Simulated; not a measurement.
Input, command and steps of a relaxation.

```yaml
crystal:
  lattice:
    - [-3.4268685835, 3.4268685835, 3.103269998]
    - [3.4268685835, -3.4268685835, 3.103269998]
    - [3.4268685835, 3.4268685835, -3.103269998]
  atoms:
    - { symbol: Nb, position: [0.75, 0.25, 0.5], spin: 0.46 }
    - { symbol: Nb, position: [0.0, 0.0, 0.0], spin: 0.46 }
    - { symbol: Fe, position: [0.25, 0.75, 0.5], spin: 3.04 }
    - { symbol: Fe, position: [0.5, 0.5, 0.0], spin: 3.04 }
    - { symbol: O, position: [0.1368, 0.3211, 0.8157], spin: 0.14 }
    - { symbol: O, position: [0.0711, 0.7554, 0.6843], spin: 0.14 }
    - { symbol: O, position: [0.5054, 0.3211, 0.1843], spin: 0.14 }
    - { symbol: O, position: [0.0711, 0.3868, 0.3157], spin: 0.14 }
    - { symbol: O, position: [0.6132, 0.9289, 0.6843], spin: 0.14 }
    - { symbol: O, position: [0.6789, 0.8632, 0.1843], spin: 0.14 }
    - { symbol: O, position: [0.2446, 0.9289, 0.3157], spin: 0.14 }
    - { symbol: O, position: [0.6789, 0.4946, 0.8157], spin: 0.14 }
basis:
  ecutwfc: 420
kpoints:
  mp_grid: { grid: [4, 4, 4] }
hamiltonian:
  xc: pbe
scf:
  occupations: { method: gaussian, width: 0.1 }
  lower_state_search: "off"
output:
  forces: true
  stress: true
  eigenvalues: true
  populations: true
magnetization:
  spin_polarized: true
relax:
  adjacent_minimum: "off"
  f_tol: 0.04
  max_steps: 70
  cell: { stress_tol: 0.4 }
```

```bash
dft run input.yaml --threads 1 --pin off --max-ram 2560MiB --backend cpu --events-out ev --progress --plain --runs-dir out
```

Theory: DFT PBE, scalar-relativistic, plane waves, PAW.

Of 15 frames 10 are shown, positions in Å and forces in eV/Å; the SCF threshold varies from step to step. Steps run on the plane waves of an earlier cell, with a Pulay correction in the pressure. The basis is chosen afresh for the last frame, the zero of the energies, and at times for earlier ones too; energy and pressure can step there, also at an unchanged geometry. Here that happened at step 11 (-3 meV/atom, 0.2 GPa); frames between the last choice of the basis and such a step carry an error that grows, as the cell changes, to that size.

```xyz
12
Lattice="-3.4269 3.4269 3.1033 3.4269 -3.4269 3.1033 3.4269 3.4269 -3.1033" Properties=species:S:1:pos:R:3:forces:R:3 pbc="T T T" step=1 free_energy_over_end_meV_per_atom=388.51 pressure_GPa=2.12
Nb    0.0000    3.4269    1.5516    0.0000    0.0000    0.0000
Nb    0.0000    0.0000    0.0000    0.0000    0.0000    0.0000
Fe    3.4269    0.0000    1.5516    0.0000    0.0000    0.0000
Fe    0.0000    0.0000    3.1033    0.0000    0.0000    0.0000
O     3.4269    2.1637   -1.1103    0.0000   -3.8545   -3.9446
O     4.6900    0.0000    0.4413    3.8545    0.0000   -3.9446
O     0.0000    1.2631    1.9929    0.0000    3.8545   -3.9446
O     2.1637    0.0000    0.4413   -3.8545    0.0000   -3.9446
O     3.4269    1.2631    2.6620    0.0000    3.8545    3.9446
O     1.2631    0.0000    4.2136    3.8545    0.0000    3.9446
O     3.4269   -1.2631    2.6620    0.0000   -3.8545    3.9446
O     2.1637    3.4269    1.1103   -3.8545    0.0000    3.9446
12
Lattice="-3.3063 3.3063 3.1375 3.3063 -3.3063 3.1375 3.3063 3.3063 -3.1375" Properties=species:S:1:pos:R:3:forces:R:3 pbc="T T T" step=3 free_energy_over_end_meV_per_atom=23.77 pressure_GPa=3.38
Nb    0.0000    3.3063    1.5687    0.0000    0.0000    0.0000
Nb    0.0000    0.0000    0.0000    0.0000    0.0000    0.0000
Fe    3.3063    0.0000    1.5687    0.0000    0.0000    0.0000
Fe    0.0000    0.0000    3.1375    0.0000    0.0000    0.0000
O     3.3063    2.0016   -1.2635    0.0000   -0.0670   -0.1221
O     4.6111    0.0000    0.3053    0.0670    0.0000   -0.1221
O     0.0000    1.3048    1.8740    0.0000    0.0670   -0.1221
O     2.0016    0.0000    0.3053   -0.0670    0.0000   -0.1221
O     3.3063    1.3048    2.8322    0.0000    0.0670    0.1221
O     1.3048    0.0000    4.4009    0.0670    0.0000    0.1221
O     3.3063   -1.3048    2.8322    0.0000   -0.0670    0.1221
O     2.0016    3.3063    1.2635   -0.0670    0.0000    0.1221
12
Lattice="-3.2530 3.2530 3.2554 3.2530 -3.2530 3.2554 3.2530 3.2530 -3.2554" Properties=species:S:1:pos:R:3:forces:R:3 pbc="T T T" step=4 free_energy_over_end_meV_per_atom=5.69 pressure_GPa=1.62
Nb    0.0000    3.2530    1.6277    0.0000    0.0000    0.0000
Nb    0.0000    0.0000    0.0000    0.0000    0.0000    0.0000
Fe    3.2530    0.0000    1.6277    0.0000    0.0000    0.0000
Fe    0.0000    0.0000    3.2554    0.0000    0.0000    0.0000
O     3.2530    1.9793   -1.3282    0.0000    0.0957    0.1225
O     4.5267    0.0000    0.2995   -0.0957    0.0000    0.1225
O     0.0000    1.2737    1.9272    0.0000   -0.0957    0.1225
O     1.9793    0.0000    0.2995    0.0957    0.0000    0.1225
O     3.2530    1.2737    2.9559    0.0000   -0.0957   -0.1225
O     1.2737    0.0000    4.5836   -0.0957    0.0000   -0.1225
O     3.2530   -1.2737    2.9559    0.0000    0.0957   -0.1225
O     1.9793    3.2530    1.3282    0.0957    0.0000   -0.1225
12
Lattice="-3.2574 3.2574 3.2800 3.2574 -3.2574 3.2800 3.2574 3.2574 -3.2800" Properties=species:S:1:pos:R:3:forces:R:3 pbc="T T T" step=6 free_energy_over_end_meV_per_atom=5.18 pressure_GPa=-0.52
Nb    0.0000    3.2574    1.6400    0.0000    0.0000    0.0000
Nb    0.0000    0.0000    0.0000    0.0000    0.0000    0.0000
Fe    3.2574    0.0000    1.6400    0.0000    0.0000    0.0000
Fe    0.0000    0.0000    3.2800    0.0000    0.0000    0.0000
O     3.2574    1.9798   -1.3268    0.0000   -0.0841   -0.0038
O     4.5350    0.0000    0.3131    0.0841    0.0000   -0.0038
O     0.0000    1.2776    1.9531    0.0000    0.0841   -0.0038
O     1.9798    0.0000    0.3131   -0.0841    0.0000   -0.0038
O     3.2574    1.2776    2.9668    0.0000    0.0841    0.0038
O     1.2776    0.0000    4.6068    0.0841    0.0000    0.0038
O     3.2574   -1.2776    2.9668    0.0000   -0.0841    0.0038
O     1.9798    3.2574    1.3268   -0.0841    0.0000    0.0038
12
Lattice="-3.2471 3.2471 3.3058 3.2471 -3.2471 3.3058 3.2471 3.2471 -3.3058" Properties=species:S:1:pos:R:3:forces:R:3 pbc="T T T" step=7 free_energy_over_end_meV_per_atom=3.84 pressure_GPa=0.62
Nb    0.0000    3.2471    1.6529    0.0000    0.0000    0.0000
Nb    0.0000    0.0000    0.0000    0.0000    0.0000    0.0000
Fe    3.2471    0.0000    1.6529    0.0000    0.0000    0.0000
Fe    0.0000    0.0000    3.3058    0.0000    0.0000    0.0000
O     3.2471    1.9386   -1.2972    0.0000    0.0388    0.0598
O     4.5557    0.0000    0.3556   -0.0388    0.0000    0.0598
O     0.0000    1.3086    2.0085    0.0000   -0.0388    0.0598
O     1.9386    0.0000    0.3556    0.0388    0.0000    0.0598
O     3.2471    1.3086    2.9501    0.0000   -0.0388   -0.0598
O     1.3086    0.0000    4.6030   -0.0388    0.0000   -0.0598
O     3.2471   -1.3086    2.9501    0.0000    0.0388   -0.0598
O     1.9386    3.2471    1.2972    0.0388    0.0000   -0.0598
12
Lattice="-3.2491 3.2491 3.3298 3.2491 -3.2491 3.3298 3.2491 3.2491 -3.3298" Properties=species:S:1:pos:R:3:forces:R:3 pbc="T T T" step=9 free_energy_over_end_meV_per_atom=3.45 pressure_GPa=0.41
Nb    0.0000    3.2491    1.6649    0.0000    0.0000    0.0000
Nb    0.0000    0.0000    0.0000    0.0000    0.0000    0.0000
Fe    3.2491    0.0000    1.6649    0.0000    0.0000    0.0000
Fe    0.0000    0.0000    3.3298    0.0000    0.0000    0.0000
O     3.2491    1.9131   -1.2709    0.0000    0.0365    0.0352
O     4.5851    0.0000    0.3940   -0.0365    0.0000    0.0352
O     0.0000    1.3360    2.0589    0.0000   -0.0365    0.0352
O     1.9131    0.0000    0.3940    0.0365    0.0000    0.0352
O     3.2491    1.3360    2.9358    0.0000   -0.0365   -0.0352
O     1.3360    0.0000    4.6006   -0.0365    0.0000   -0.0352
O     3.2491   -1.3360    2.9358    0.0000    0.0365   -0.0352
O     1.9131    3.2491    1.2709    0.0365    0.0000   -0.0352
12
Lattice="-3.2514 3.2514 3.3385 3.2514 -3.2514 3.3385 3.2514 3.2514 -3.3385" Properties=species:S:1:pos:R:3:forces:R:3 pbc="T T T" step=10 free_energy_over_end_meV_per_atom=3.53 pressure_GPa=0.06
Nb    0.0000    3.2514    1.6693    0.0000    0.0000    0.0000
Nb    0.0000    0.0000    0.0000    0.0000    0.0000    0.0000
Fe    3.2514    0.0000    1.6693    0.0000    0.0000    0.0000
Fe    0.0000    0.0000    3.3385    0.0000    0.0000    0.0000
O     3.2514    1.9070   -1.2629    0.0000    0.0101    0.0102
O     4.5957    0.0000    0.4063   -0.0101    0.0000    0.0102
O     0.0000    1.3443    2.0756    0.0000   -0.0101    0.0102
O     1.9070    0.0000    0.4063    0.0101    0.0000    0.0102
O     3.2514    1.3443    2.9322    0.0000   -0.0101   -0.0102
O     1.3443    0.0000    4.6015   -0.0101    0.0000   -0.0102
O     3.2514   -1.3443    2.9322    0.0000    0.0101   -0.0102
O     1.9070    3.2514    1.2629    0.0101    0.0000   -0.0102
12
Lattice="-3.2463 3.2463 3.3718 3.2463 -3.2463 3.3718 3.2463 3.2463 -3.3718" Properties=species:S:1:pos:R:3:forces:R:3 pbc="T T T" step=12 free_energy_over_end_meV_per_atom=0.61 pressure_GPa=0.43
Nb    0.0000    3.2463    1.6859    0.0000    0.0000    0.0000
Nb    0.0000    0.0000    0.0000    0.0000    0.0000    0.0000
Fe    3.2463    0.0000    1.6859    0.0000    0.0000    0.0000
Fe    0.0000    0.0000    3.3718    0.0000    0.0000    0.0000
O     3.2463    1.8873   -1.2490    0.0000    0.0031   -0.0265
O     4.6053    0.0000    0.4369   -0.0031    0.0000   -0.0265
O     0.0000    1.3590    2.1227    0.0000   -0.0031   -0.0265
O     1.8873    0.0000    0.4369    0.0031    0.0000   -0.0265
O     3.2463    1.3590    2.9349    0.0000   -0.0031    0.0265
O     1.3590    0.0000    4.6208   -0.0031    0.0000    0.0265
O     3.2463   -1.3590    2.9349    0.0000    0.0031    0.0265
O     1.8873    3.2463    1.2490    0.0031    0.0000    0.0265
12
Lattice="-3.2457 3.2457 3.3796 3.2457 -3.2457 3.3796 3.2457 3.2457 -3.3796" Properties=species:S:1:pos:R:3:forces:R:3 pbc="T T T" step=13 free_energy_over_end_meV_per_atom=0.62 pressure_GPa=0.10
Nb    0.0000    3.2457    1.6898    0.0000    0.0000    0.0000
Nb    0.0000    0.0000    0.0000    0.0000    0.0000    0.0000
Fe    3.2457    0.0000    1.6898    0.0000    0.0000    0.0000
Fe    0.0000    0.0000    3.3796    0.0000    0.0000    0.0000
O     3.2457    1.8868   -1.2536    0.0000    0.0405    0.0148
O     4.6047    0.0000    0.4362   -0.0405    0.0000    0.0148
O     0.0000    1.3589    2.1260    0.0000   -0.0405    0.0148
O     1.8868    0.0000    0.4362    0.0405    0.0000    0.0148
O     3.2457    1.3589    2.9434    0.0000   -0.0405   -0.0148
O     1.3589    0.0000    4.6331   -0.0405    0.0000   -0.0148
O     3.2457   -1.3589    2.9434    0.0000    0.0405   -0.0148
O     1.8868    3.2457    1.2536    0.0405    0.0000   -0.0148
12
Lattice="-3.2416 3.2416 3.3830 3.2416 -3.2416 3.3830 3.2416 3.2416 -3.3830" Properties=species:S:1:pos:R:3:forces:R:3 pbc="T T T" step=15 free_energy_over_end_meV_per_atom=0.00 pressure_GPa=0.07
Nb    0.0000    3.2416    1.6915    0.0000    0.0000    0.0000
Nb    0.0000    0.0000    0.0000    0.0000    0.0000    0.0000
Fe    3.2416    0.0000    1.6915    0.0000    0.0000    0.0000
Fe    0.0000    0.0000    3.3830    0.0000    0.0000    0.0000
O     3.2416    1.8918   -1.2621    0.0000   -0.0137   -0.0032
O     4.5914    0.0000    0.4294    0.0137    0.0000   -0.0032
O     0.0000    1.3498    2.1209    0.0000    0.0137   -0.0032
O     1.8918    0.0000    0.4294   -0.0137    0.0000   -0.0032
O     3.2416    1.3498    2.9536    0.0000    0.0137    0.0032
O     1.3498    0.0000    4.6451    0.0137    0.0000    0.0032
O     3.2416   -1.3498    2.9536    0.0000   -0.0137    0.0032
O     1.8918    3.2416    1.2621   -0.0137    0.0000    0.0032
```

The start puts this composition into another compound's structure type, which needn't suit it. At the end the space group is I4_1/amd (tolerance 0.05 Å).

Time: 6.3 min on 1 thread of Arm Neoverse V1 (shared host), peak memory 0.57 GiB.

The k mesh is coarse. Moments started parallel, and an antiferromagnetic order may lie lower.